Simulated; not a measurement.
All numbers below come from DFT PBE, scalar-relativistic, plane waves, PAW. Cutoff 420 eV, Γ-centred meshes of about 0.25 Å⁻¹ or finer for metals and 0.3 Å⁻¹ for insulators (2π included), Gaussian smearing. No spin polarisation.

Relaxed forms of B5C2:

Cell 1.

```
B C
1.0
     4.13750   -2.75676    0.00000
     4.13750    2.75676    0.00000
    -2.44380    0.00000    4.34504
B C
10 4
Cartesian
  4.1213 -1.3077 0.9096
  1.7099 -1.3077 3.4355
  1.7099 1.3077 3.4355
  4.1213 1.3077 0.9096
  6.8781 0.8984 0.0174
  -1.0469 -0.8984 4.3276
  6.8781 -0.8984 0.0174
  -1.0469 0.8984 4.3276
  7.4368 0.0000 1.4400
  -1.6056 0.0000 2.9050
  3.9893 0.0000 1.8081
  1.8419 0.0000 2.5369
  4.9246 0.0000 3.0149
  0.9066 0.0000 1.3301
```

Cell 2.

```
B C
1.0
     4.17021   -1.40454    0.00000
     4.17021    1.40454    0.00000
    -4.07379    0.00000    6.85579
B C
5 2
Direct
  0.45598 0.45598 0.37950
  0.54402 0.54402 0.62050
  0.00000 0.00000 0.50000
  0.16546 0.16546 0.94234
  0.83454 0.83454 0.05767
  0.37230 0.37230 0.15245
  0.62770 0.62770 0.84755
```

Cell 3.

```
B C
1.0
     4.09922   -2.76023    0.00000
     4.09922    2.76023    0.00000
    -2.09369    0.00000    4.26885
B C
10 4
Cartesian
  4.1025 -1.3214 0.9115
  2.0022 -1.3214 3.3573
  2.0022 1.3214 3.3573
  4.1025 1.3214 0.9115
  6.8087 0.8906 0.0272
  -0.7040 -0.8906 4.2417
  6.8087 -0.8906 0.0272
  -0.7040 0.8906 4.2417
  5.0632 0.0000 2.8891
  1.0415 0.0000 1.3797
  3.8712 0.0000 1.7863
  2.2335 0.0000 2.4826
  7.4852 0.0000 1.4448
  -1.3805 0.0000 2.8241
```

Q: How do gap and energy differ between these forms?

A: Gaps on the mesh: 2.53 eV for cell 3, 0.95 eV for cell 1, none for cell 2. Lowest in energy is cell 3; cell 1 lies 21 meV/atom higher and cell 2 lies 438 meV/atom higher. The lowest form also has the widest gap. Counting B atoms around C (those within 1.25 times the shortest such distance or 1.15 times the sum of covalent radii; a slash parts the counts of unlike sites): cell 1 (C2/m, 7.1 Å³/atom) has C 2/5 and B–B bonds in all directions (shortest 1.65 Å) and C–C pairs (shortest 1.53 Å); cell 2 (C2/m, 11.5 Å³/atom) has C 4 and B–B chains (shortest 1.63 Å); cell 3 (C2/m, 6.9 Å³/atom) has C 3/5 and B–B nets (shortest 1.64 Å) and C–C pairs (shortest 1.53 Å).

Gaps are read on each cell's k mesh and can be smaller between its points; Kohn–Sham gaps at this level usually fall short of measured ones, and a small gap can close altogether. Even the lowest cell shown lies +0.03 eV/atom against the elements' standard structures at this level. Weakly bound directions are ill-defined at this level, which has no dispersion term (C2/m at 11.5 Å³/atom), and this can change margins and order among such cells. In C2/m at 11.5 Å³/atom an odd number of electrons in the primitive cell allows no gap without spin; a larger cell or a magnetic state could open one. Trial moments fell under 0.15 μB along the way in C2/m; another start might hold them. With atoms moved at random, cell 1 and cell 3 came back. Cell 2 had no clear such test and can be a saddle point. Some types were kept out of the candidates beforehand, so the set may lack a known form.

Cells 1 and 3 are the same framework with carbon on different sites: B10C2 icosahedra joined directly to one another and through pairs of carbon atoms outside the cages. By Wade's rules, a neutral B10C2 cage with one external bond per vertex is electron-precise. The linking carbons then need a fourth bond, to each other. In cell 3 this bond is stretched but probably still present, which fits the gap of 2.53 eV. In cell 1 the two carbons are too far apart for a normal bond, leaving a weakly coupled pair of dangling orbitals, the likely origin of the smaller 0.95 eV gap. The energy cost is only 21 meV/atom, perhaps because cell 1 gains short C–C bonds between link and cage. The gap thus seems to follow the state of the link more than overall stability. Cell 2 has no icosahedra, and the loss of their multicentre bonding probably accounts for much of its higher energy. Other carbon arrangements on this framework could lie close in energy, so the preference for cell 3 doesn't establish an ordered ground state.

Wall-clock times, where recorded: PBE single point (2 runs, 7 atoms), 9.6 to 9.7 s each on one thread; PBE cell relaxation (3 runs, 7 to 14 atoms), 26 s to 4.1 min each on one thread; PBE phonon run, 12 min on 3 threads. They ran on Intel Xeon 6975P-C (Granite Rapids). Launch command of the longest: `dft run input.yaml --threads 3 --pin off --max-ram 7680MiB --backend cpu --events-out ev --progress --plain --runs-dir out`. Each time covers all that its run computed. The hosts were shared with other jobs. The program was a development build.
